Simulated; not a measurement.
# Migration: Na started in the widest void in zincblende GaAs, 65 atoms, charge +1

These are results of DFT, PBEsol, PAW, plane waves, not measurements.

Command:

```sh
dft run in.yaml --threads 8 --pin off --max-ram 118750MiB --runs-dir r --events-out ev --progress --plain --backend cuda --devices 0, --max-vram 170GiB
```

The input less its lattice and atoms:

```yaml
crystal:
  symmetry: { detect: false }
kpoints:
  mp_grid: { grid: [1, 1, 1], shift: [0.25, 0.25, 0.25] }
hamiltonian:
  xc: pbesol
total_charge: 1
scf:
  occupations: { method: fermi_dirac, width: 0.01 }
neb:
  images: 5
  f_tol: 0.06
  max_iterations: 90
  relax_end_points: true
```

First end, relaxed:

```
Ga As Na
1.0
    11.32000    0.00000    0.00000
     0.00000   11.32000    0.00000
     0.00000    0.00000   11.32000
Ga As Na
32 32 1
Direct
  0.00035 0.00035 0.00044
  0.00017 0.00010 0.49952
  0.00063 0.50041 0.00042
  0.00029 0.50020 0.49988
  0.50049 0.00054 0.00042
  0.50017 0.00033 0.49987
  0.50063 0.50064 0.00688
  0.50022 0.50015 0.49404
  0.24999 0.25001 0.00033
  0.24405 0.24411 0.49389
  0.24482 0.75618 0.00595
  0.24998 0.75061 0.49973
  0.75606 0.24483 0.00595
  0.75052 0.24997 0.49975
  0.75102 0.75108 0.00084
  0.75604 0.75618 0.49467
  0.24974 0.00020 0.24992
  0.25010 0.00038 0.75011
  0.25007 0.50027 0.25018
  0.24429 0.50026 0.75002
  0.75068 0.00042 0.25026
  0.75074 0.00061 0.75031
  0.75072 0.50046 0.25038
  0.75710 0.50064 0.75053
  0.00018 0.24975 0.24991
  0.00035 0.25005 0.74995
  0.00034 0.75059 0.25018
  0.00064 0.75060 0.75016
  0.50020 0.25006 0.25013
  0.50024 0.24420 0.74991
  0.50048 0.75061 0.25036
  0.50064 0.75701 0.75040
  0.12520 0.12519 0.12508
  0.12398 0.12390 0.62545
  0.12432 0.62488 0.12626
  0.12403 0.62623 0.62399
  0.62489 0.12428 0.12629
  0.62629 0.12394 0.62402
  0.62675 0.62670 0.12655
  0.63155 0.63148 0.61908
  0.37419 0.37422 0.12625
  0.36824 0.36825 0.61802
  0.37620 0.87651 0.12630
  0.37420 0.87642 0.62404
  0.87652 0.37617 0.12626
  0.87639 0.37420 0.62403
  0.87567 0.87570 0.12552
  0.87652 0.87649 0.62597
  0.37564 0.12398 0.37376
  0.37432 0.12405 0.87608
  0.37432 0.62627 0.37384
  0.36928 0.63155 0.88132
  0.87539 0.12522 0.37502
  0.87648 0.12437 0.87473
  0.87643 0.62493 0.37416
  0.87683 0.62676 0.87654
  0.12392 0.37567 0.37374
  0.12402 0.37424 0.87597
  0.12519 0.87533 0.37491
  0.12429 0.87646 0.87467
  0.62626 0.37425 0.37374
  0.63151 0.36927 0.88134
  0.62483 0.87647 0.37413
  0.62674 0.87676 0.87646
  0.50021 0.50013 0.74996
```

The last end differs by the jump below and was relaxed too.

Atom 65 (Na) jumps. The converged band:

```csv
image,path length (Å),energy (eV),x of the mover (Å),y (Å),z (Å)
0,0.00,0.000,5.662,5.662,8.490
1,0.45,0.155,5.841,5.841,8.669
2,0.90,0.567,6.086,6.085,8.913
3,1.35,0.786,6.341,6.341,9.169
4,1.84,0.533,6.612,6.612,9.439
5,2.32,0.044,6.875,6.875,9.703
6,2.80,-0.157,7.081,7.081,9.908
```

Highest image (3):

```
Ga As Na
1.0
    11.32000    0.00000    0.00000
     0.00000   11.32000    0.00000
     0.00000    0.00000   11.32000
Ga As Na
32 32 1
Direct
  0.99901 0.99900 0.00021
  0.00201 0.00200 0.49984
  0.00065 0.50003 0.00021
  0.00258 0.50128 0.49802
  0.50004 0.00064 0.00021
  0.50128 0.00257 0.49802
  0.49170 0.49169 0.01690
  0.50256 0.50255 0.49913
  0.24696 0.24695 0.99849
  0.25367 0.25367 0.50346
  0.24346 0.75814 0.00792
  0.24696 0.74869 0.49674
  0.75814 0.24345 0.00793
  0.74869 0.24695 0.49674
  0.74819 0.74818 0.99798
  0.75814 0.75814 0.49325
  0.25005 0.00201 0.25179
  0.24823 0.00258 0.75108
  0.24823 0.50128 0.25238
  0.24936 0.50255 0.75234
  0.75042 0.99901 0.24881
  0.75042 0.00064 0.74982
  0.75042 0.50003 0.25044
  0.76711 0.49169 0.74148
  0.00201 0.25004 0.25179
  0.00259 0.24822 0.75107
  0.99902 0.75042 0.24880
  0.00065 0.75042 0.74982
  0.50129 0.24822 0.25237
  0.50256 0.24934 0.75234
  0.50004 0.75042 0.25044
  0.49170 0.76709 0.74148
  0.12361 0.12360 0.12542
  0.12687 0.12686 0.62460
  0.12375 0.62502 0.12645
  0.12486 0.62521 0.62510
  0.62503 0.12374 0.12645
  0.62522 0.12485 0.62510
  0.62400 0.62399 0.12561
  0.63287 0.63286 0.61322
  0.36722 0.36721 0.13175
  0.37939 0.37938 0.62917
  0.37600 0.87790 0.12769
  0.36722 0.88195 0.61701
  0.87791 0.37599 0.12769
  0.88196 0.36721 0.61701
  0.87311 0.87310 0.12290
  0.87791 0.87790 0.62579
  0.37481 0.12686 0.37666
  0.37531 0.12485 0.87501
  0.37531 0.62521 0.37465
  0.36344 0.63286 0.88266
  0.87564 0.12360 0.37340
  0.87666 0.12375 0.87481
  0.87666 0.62502 0.37353
  0.87583 0.62399 0.87379
  0.12687 0.37481 0.37666
  0.12486 0.37530 0.87500
  0.12361 0.87563 0.37340
  0.12375 0.87665 0.87481
  0.62522 0.37530 0.37465
  0.63287 0.36343 0.88266
  0.62503 0.87665 0.37353
  0.62400 0.87582 0.87379
  0.56017 0.56015 0.80995
```

Q: What are the barriers forward and back?

A: 0.786 eV forward and 0.944 eV back, at the single k point (¼, ¼, ¼) without its symmetry partners and without charge corrections. The two differ because the ends are different sites or relaxed into different distortions; from the lower end the barrier is the larger one. The one k point singles out an axis, so the ends can be distorted along it and jumps that symmetry makes equal can differ. The highest image climbed; that it is a first-order saddle isn't proved.

Time: 26 s of wall time on one NVIDIA GB200 with 8 processor threads, on a host shared with other runs; peak host memory 3.2 GiB.
